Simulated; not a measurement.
Level of theory: DFT PBE, scalar-relativistic, plane waves, PAW. Several structures of Y₂Ta₂F were relaxed, and the powder pattern of one of them was computed from 10° to 70° in 2θ (λ = 1.5406 Å; lines under 1 % are left out).

Cu Kα1 powder pattern (kinematic, no thermal factors).
| 2θ (°) | relative intensity |
| --- | --- |
| 12.87 | 48 |
| 16.19 | 100 |
| 20.73 | 9 |
| 22.98 | 12 |
| 26.42 | 3 |
| 30.70 | 19 |
| 32.72 | 40 |
| 34.89 | 41 |
| 35.29 | 17 |
| 36.71 | 28 |
| 39.05 | 4 |
| 42.75 | 14 |
| 45.47 | 14 |
| 46.00 | 27 |
| 46.95 | 15 |
| 48.88 | 7 |
| 49.98 | 6 |
| 52.02 | 2 |
| 52.89 | 3 |
| 54.85 | 14 |
| 57.14 | 4 |
| 59.81 | 18 |
| 61.03 | 6 |
| 62.66 | 1 |
| 62.83 | 1 |
| 63.92 | 2 |
| 65.35 | 4 |
| 67.42 | 4 |
| 67.83 | 17 |
| 68.15 | 2 |
| 68.57 | 5 |

Question: Which structure gives it?
1.

```
Y Ta F
1.0
     3.51370    0.00000    0.00000
    -1.75685    3.04296    0.00000
     0.00000    0.00000   10.75314
Y Ta F
2 2 1
Direct
  0.33333 0.66667 0.72538
  0.33333 0.66667 0.27462
  0.66667 0.33333 0.50000
  0.00000 0.00000 0.00000
  0.66667 0.33333 0.00000
```

2.

```
Y Ta F
1.0
     5.46994    0.00000    0.00000
     0.00000    5.46994    0.00000
     0.00000    0.00000    6.87442
Y Ta F
2 2 1
Direct
  0.50000 0.00000 0.00000
  0.00000 0.50000 0.00000
  0.50000 0.50000 0.19297
  0.50000 0.50000 0.80703
  0.50000 0.50000 0.50000
```

3.

```
Y Ta F
1.0
    -2.94023    2.94023    3.49359
     2.94023   -2.94023    3.49359
     2.94023    2.94023   -3.49359
Y Ta F
2 2 1
Direct
  0.75000 0.25000 0.50000
  0.25000 0.75000 0.50000
  0.30278 0.30278 0.00000
  0.69722 0.69722 0.00000
  0.00000 0.00000 0.00000
```

Answer: 2. Its strongest line, at 2θ = 16.19°, has d = λ/(2 sin θ) = 5.470 Å and is the (1 0 0) reflection of the conventional P4/mmm cell with a = 5.470 Å, c = 6.874 Å. The others have their strongest lines at 33.8° (1); 30.4° (3).

The cells needn't be stable.
